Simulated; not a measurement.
# GeBr2: LAPW beside PAW, part 2 of 2

Aim: solve GeBr2 at one geometry with full-potential LAPW, frozen-core PAW and all-electron PAW on datasets made for the crystal, and see where they agree.

DFT PBE; a cell built from a prototype (fluorite type), not taken from measurement. «Crystal datasets» are all-electron PAW datasets made for this crystal. The steps go on from the part before.

### Step 3. Frozen-core PAW

File input.yaml:

```yaml
crystal:
  lattice:
    - [0.0, 3.4995133978, 3.4995133978]
    - [3.4995133978, 0.0, 3.4995133978]
    - [3.4995133978, 3.4995133978, 0.0]
  atoms:
    - { symbol: Ge, position: [0.0, 0.0, 0.0] }
    - { symbol: Br, position: [0.25, 0.25, 0.25] }
    - { symbol: Br, position: [0.75, 0.75, 0.75] }
kpoints:
  mp_grid: { grid: [11, 11, 11] }
  band_path:
    path:
      - [0.0, 0.0, 0.0]
      - [0.5, 0.0, 0.5]
      - [0.625, 0.25, 0.625]
      - [0.375, 0.375, 0.75]
      - [0.0, 0.0, 0.0]
      - [0.5, 0.5, 0.5]
      - [0.5, 0.25, 0.75]
      - [0.5, 0.0, 0.5]
    npoints: 8
scf:
  occupations: { method: fermi_dirac, width: 0.08 }
hamiltonian:
  xc: pbe
  pseudopotentials: { kind: paw }
output:
  forces: true
  stress: true
  eigenvalues: true
  efg: { contact_densities: true }
  populations: true
  bader: true
  dos: { projected: true, de: 0.2, e_range: [-14, 8] }
```

Standard output, cut to the lines that bear on the results:

```text
[...]
Pseudopotentials: kind: paw
Pseudopotential: Ge, paw, valence charge 14, recommended cutoff 420 eV (normal)
Pseudopotential: Br, paw, valence charge 7, recommended cutoff 420 eV (normal)
Functional definition: PBE
[...]
Crystal: 3 atoms, lattice volume = 85.714 Å³
Basis set: ecut = 420 eV, 1687 PW (Γ), exchange–correlation on 72×72×72 points (8 copies of the dense FFT grid, shifted against one another)
Bands: 18, of which v1, the nominal top of the filled ones, is band 14 counted from 1 (13 counted from 0)
Symmetry: 48 space group operations
Space group: Fm-3m (ITA 225), of the structure as read, at distance tolerance 4.4e-5 Å
k-points: 56 of 1331
[...]
SCF iter   1: F=—  HF=-9862.473616 eV  |F-HF|=—  |Δ(HF+E_count)|=         —  Δρ=9.99e-4  dr2=7.48e-4  ethr=1.77e-3  ⟨swp⟩=6.6  Hψ=5178  notcnv=0
[...]
  atom   2  Br V_zz =    -0.000000   η = 0.0000   by run symmetry: forbidden
            electrostatic potential = -4906.651638 V   contact ρ = 293248.270800 e/Å³
  atom   3  Br V_zz =    -0.000000   η = 0.0000   by run symmetry: forbidden
            electrostatic potential = -4906.651638 V   contact ρ = 293248.270800 e/Å³
--- Band table (eV; the first three rows and the last of 56) ---
  k-point 0: bands = ["-20.6957", "-20.6957", "-20.6942", "-20.6942", "-20.6942", "-10.6142", "-9.2082", "-1.9950", "1.3728", "1.3728", "1.3728", "2.5585", "2.5585", "2.5585", "6.1142", "6.1142", "6.1142", "11.0265"]
[...]
--- Löwdin populations: 3 sites ---
  site symbol       q [e]
     0     Ge     13.5736
     1     Br      7.1753
     2     Br      7.1753
  spilling = 0.002710 (of n_electrons = 28.000000)
--- Bader charges: 3 sites ---
  site symbol  charge [e]  shift [e]
     0     Ge      1.0058     0.0000
     1     Br     -0.5029     0.0000
     2     Br     -0.5029     0.0000
  estimated error of the sums over rays = 7.8e-4 e
```

Run time: 19 s. Hardware: 1 thread, shared host.

Result: pressure 0.01 GPa; gap 1.79 eV, indirect from X to Γ–X.

```
atom  Bader charge (e)  basin volume (Å³)
 Ge1             +1.01              19.59
 Br2             -0.50              32.26
```

### Step 4. All-electron PAW on datasets made for the crystal

input.yaml: that of step 3 with these lines changed.

```diff
@@ -26,3 +26,3 @@
   xc: pbe
-  pseudopotentials: { kind: paw }
+  pseudopotentials: { kind: all_electron, datasets: crystal }
 output:
@@ -32,4 +32 @@
   efg: { contact_densities: true }
-  populations: true
-  bader: true
-  dos: { projected: true, de: 0.2, e_range: [-14, 8] }
```

Standard output:

```text
hamiltonian.pseudopotentials.datasets: crystal makes datasets for this crystal and solves the spheres of its atoms anew in each pass: cutoff 180.0 eV, the density's 720.0 eV; for an error of 0.50 meV an atom under PBE, 1.5 meV for the cell; an energy difference from a run of another recipe may be off by several times the error for the cell, under r2SCAN by more, where some 0.1 meV an atom stays at smaller errors; Ge in spheres of 1.376 Å, 4 of its electrons in bands, 10 on its site; Br in spheres of 1.376 Å, 7 of its electrons in bands; only band paths and densities of states list, in semicore columns, the levels of the semicore shells that are solved separately: 3d of Ge
Engine: dft
Pseudopotentials: kind: all_electron
Pseudopotential: Ge, paw, valence charge 14, recommended cutoff 180 eV (normal), Koelling and Harmon's equation, gaussian nucleus
Pseudopotential: Br, paw, valence charge 7, recommended cutoff 180 eV (normal), Koelling and Harmon's equation, gaussian nucleus
Functional definition: PBE
  parameter kappa = 0.804
  parameter beta = 0.06672455060314922
  exchange = pbe_x(kappa = kappa, mu = beta*pi^2/3)
  correlation = pbe_c(beta = beta)
Crystal: 3 atoms, lattice volume = 85.714 Å³
Basis set: ecut = 180 eV, 459 PW (Γ), exchange–correlation on 48×48×48 points (8 copies of the dense FFT grid, shifted against one another)
Bands: 13, of which v1, the nominal top of the filled ones, is band 9 counted from 1 (8 counted from 0)
Symmetry: 48 space group operations
Space group: Fm-3m (ITA 225), of the structure as read, at distance tolerance 4.4e-5 Å
k-points: 56 of 1331
Non-local potential: Ge, projectors of the file, l = 0: 1, l = 1: 1
Non-local potential: Br, projectors of the file, l = 0: 2, l = 1: 1
PAW form: soft (Blöchl's): semilocal exchange-correlation on the pseudo side does not see the compensation charge
PAW one-centre angular grid: Ge, 110 points (default); XC on its mesh's 1911 points in the sphere
PAW one-centre angular grid: Br, 110 points (default); XC on its mesh's 1905 points in the sphere
Initial density: superposition of atomic densities (neutral atoms: chi_scale 0, normalization atom)
Initial wavefunctions: pseudopotential atomic-orbital guess
Functional: x = pbe(κ = 0.804, μ = 0.2195149727645171), c = pbe(β = 0.06672455060314922)
iter 1 solved again at ethr=8.47e-3 eV; its pass at ethr=1.00e-1 eV (dr2=1.52e0 eV) is discarded
SCF iter   1: F=—  HF=-198968.195256 eV  |F-HF|=—  |Δ(HF+E_count)|=         —  Δρ=2.60e-2  dr2=1.49e0  ethr=8.47e-3  ⟨swp⟩=3.0  Hψ=3924  notcnv=0
preconditioner: auto → none  [insulator: Δε(μ)=2.711 eV  Ē_g=9.944 eV  σ=0.080 eV  W_gap=1.00  n_scr=14 (ndim 8)  ℏωp=17.0 eV  f_vac=0.027  D(μ)=0.00/eV (n_scr^D=0)  ε∞_Penn≈3.9]
iter 2 solved again at ethr=7.62e-4 eV; its pass at ethr=8.26e-3 eV (dr2=1.37e-1 eV) is discarded
SCF iter   2: F=—  HF=-198967.772388 eV  |F-HF|=—  |Δ(HF+E_count)|=   4.23e-1  Δρ=1.12e-2  dr2=1.44e-1  ethr=7.62e-4  ⟨swp⟩=2.2  Hψ=3810  notcnv=0  defer=9
SCF iter   3: F=—  HF=-198967.740263 eV  |F-HF|=—  |Δ(HF+E_count)|=   3.21e-2  Δρ=4.32e-3  dr2=1.29e-2  ethr=7.62e-4  ⟨swp⟩=2.7  Hψ=1501  notcnv=0  defer=6
SCF iter   4: F=—  HF=-198967.742653 eV  |F-HF|=—  |Δ(HF+E_count)|=   2.39e-3  Δρ=4.66e-4  dr2=2.73e-4  ethr=7.18e-5  ⟨swp⟩=3.0  Hψ=1338  notcnv=0  defer=1
SCF iter   5: F=—  HF=-198967.743349 eV  |F-HF|=—  |Δ(HF+E_count)|=   6.96e-4  Δρ=1.82e-4  dr2=5.96e-5  ethr=1.52e-6  ⟨swp⟩=3.0  Hψ=2034  notcnv=0  defer=2
SCF iter   6: F=—  HF=-198967.743331 eV  |F-HF|=—  |Δ(HF+E_count)|=   1.79e-5  Δρ=4.20e-5  dr2=2.74e-6  ethr=3.31e-7  ⟨swp⟩=3.0  Hψ=1323  notcnv=0
SCF iter   7: F=-198967.743331 eV  HF=-198967.743331 eV  |F-HF|=3.34e-8  |Δ(HF+E_count)|=   8.78e-8  Δρ=6.72e-6  dr2=3.07e-8  ethr=1.52e-8  ⟨swp⟩=3.0  Hψ=1591  notcnv=0
SCF 1 converged in 7 iterations: F = -198967.743333 eV  dr2 = 3.07e-8
  Residual-converged pass: ⟨swp⟩=4.0  Hψ=1916  notcnv=0  max |occ|·‖R‖ = 6.4e-6 eV (tolerance 6.5e-6 eV)  dr2=3.25e-8  dr2_onsite=4.78e-8  max |Δocc| = 2.9e-9
NSCF: frozen V_eff on 57 k-points
SCF converged after 7 iterations
Free energy (F): -198967.743333 eV
Harris-Foulkes:  -198967.743333 eV  (|F-HF|=3.34e-8)
Internal energy: -198967.743331 eV  (E = F + TS)
E sigma→0 (E₀):  -198967.743332 eV
Entropy (-TS):   -0.000001 eV (-0.000 meV/atom)
Past the cutoff: the bands carry plane waves up to 1.75 times it, of which those up to 1.5 times it add -0.000091 eV an atom, each by itself; the spheres take 0.000126 eV an atom off the energy for waves past 1.75 times it
By the cutoff:   a pressure is off by up to 0.005 GPa (1.2 times the spheres' own share and the shells' term, over an atom's volume, and 0.004 GPa: a bound that held against runs at twice the plane waves)
Past the cutoffs: a stress includes 0.0009 GPa for waves and charges beyond them, in addition to the slope of what the spheres take
In the spheres:  the bands' charges fall short by 1.6e-6 e at most (sound up to 1e-3), those of shells solved beside the bands by 1.3e-7 e (sound up to 5e-4)
Fermi energy:    6.698345 eV
--- Per-component energies (eV) ---
  The terms above E_closure are by the made datasets' own strengths, without shells solved beside the bands.
--- Forces (eV/Å), atoms counted from 1 ---
  atom   1  Ge    -0.00000000    -0.00000000     0.00000000
  atom   2  Br     0.00000000     0.00000000     0.00000000
  atom   3  Br     0.00000000    -0.00000000    -0.00000000
  max |Σ_I F_I| component: 4.34e-19 eV/Å
--- Stress (GPa, compression-positive) ---
        0.017045       0.000000       0.000000
       -0.000000       0.017045       0.000000
        0.000000      -0.000000       0.017045
  P = ⅓ Tr σ = 0.0170 GPa (0.170 kbar)
  It holds what live shells' own plane waves past their cutoff add
--- PAW observables at the nuclei: V_zz in 10²¹ V/m², potentials from the cell's mean, atoms counted from 1 ---
  atom   1  Ge V_zz =    +0.000000   η = 0.0000   by run symmetry: forbidden
            electrostatic potential = -4317.237502 V   contact ρ = 210396.911947 e/Å³
  atom   2  Br V_zz =    -0.000000   η = 0.0000   by run symmetry: forbidden
            electrostatic potential = -4906.520473 V   contact ρ = 293322.466551 e/Å³
  atom   3  Br V_zz =    -0.000000   η = 0.0000   by run symmetry: forbidden
            electrostatic potential = -4906.520473 V   contact ρ = 293322.466551 e/Å³
--- Band table (eV; the first three rows and the last of 56) ---
  k-point 0: bands = ["-8.7689", "-7.3637", "-0.1470", "3.2204", "3.2204", "3.2204", "4.4060", "4.4060", "4.4060", "7.9626", "7.9626"]
  k-point 1: bands = ["-8.7378", "-7.3878", "-0.2537", "3.1289", "3.2083", "3.2083", "4.3697", "4.3697", "4.6413", "7.9831", "8.0392"]
  k-point 2: bands = ["-8.6472", "-7.4595", "-0.5270", "3.0373", "3.1812", "3.1812", "4.2679", "4.2679", "5.0517", "8.1496", "8.2605"]
  k-point 55: bands = ["-7.9848", "-7.9415", "-1.8311", "1.7926", "3.0492", "3.5162", "4.5672", "5.4267", "5.5995", "9.1914", "9.3701"]
```

It took 12 s on 1 thread, shared host.

This run gives: pressure 0.02 GPa; gap 1.79 eV, indirect from X to Γ–X.

```
atom  contact density (e/Å³)
 Ge1                210396.9
 Br2                293322.5
```

### Step 5. Comparison

Highest filled and lowest empty level at the labelled points (eV from each run's valence-band top):

```
point  LAPW top  LAPW bottom  PAW top  PAW bottom  crystal datasets top  crystal datasets bottom
    Γ     -1.36         2.20    -1.36        2.20                 -1.36                     2.20
    X      0.00         2.01     0.00        2.01                  0.00                     2.01
    U     -0.12         3.14    -0.12        3.14                 -0.12                     3.14
    K     -0.12         3.14    -0.12        3.14                 -0.12                     3.14
    Γ     -1.36         2.20    -1.36        2.20                 -1.36                     2.20
    L     -0.30         3.44    -0.30        3.44                 -0.30                     3.45
    W     -0.15         3.52    -0.15        3.52                 -0.15                     3.52
    X      0.00         2.01     0.00        2.01                  0.00                     2.01
```

| method | pressure (GPa) | gap (eV) | SCF cycles, all passes |
| --- | --- | --- | --- |
| LAPW | 0.02 | 1.79 | 9 |
| PAW | 0.01 | 1.79 | 7 |
| crystal datasets | 0.02 | 1.79 | 7 |

### Step 6. Summary of results

What follows sums up all 2 parts.

| quantity | value |
| --- | --- |
| pressure | LAPW 0.02, PAW 0.01, crystal datasets 0.02 GPa |
| gap (LAPW) | 1.79 eV, indirect from X to Γ–X |
| Bader charges (PAW) | Ge1 +1.01, Br2 -0.50 e |

**Reading.** The pressure is within half a GPa of zero, so the volume is close to equilibrium at this level. A gap opens: 1.79 eV, indirect from X to Γ–X. It is the Kohn-Sham gap of a semilocal functional, which mostly lies below the gap found in experiment. Br 4p states make 92 % of the projected weight in the top eV of the valence band. The projection holds only the free atom's occupied shells (Ge 4s, Ge 4p, Br 4s, Br 4p in this range). PAW lies less than 0.01 GPa from LAPW in pressure and less than 0.01 eV in the gap. The price, with the outputs that each input asks for: 29 s for LAPW against 19 s for PAW, about 1.6 to one.
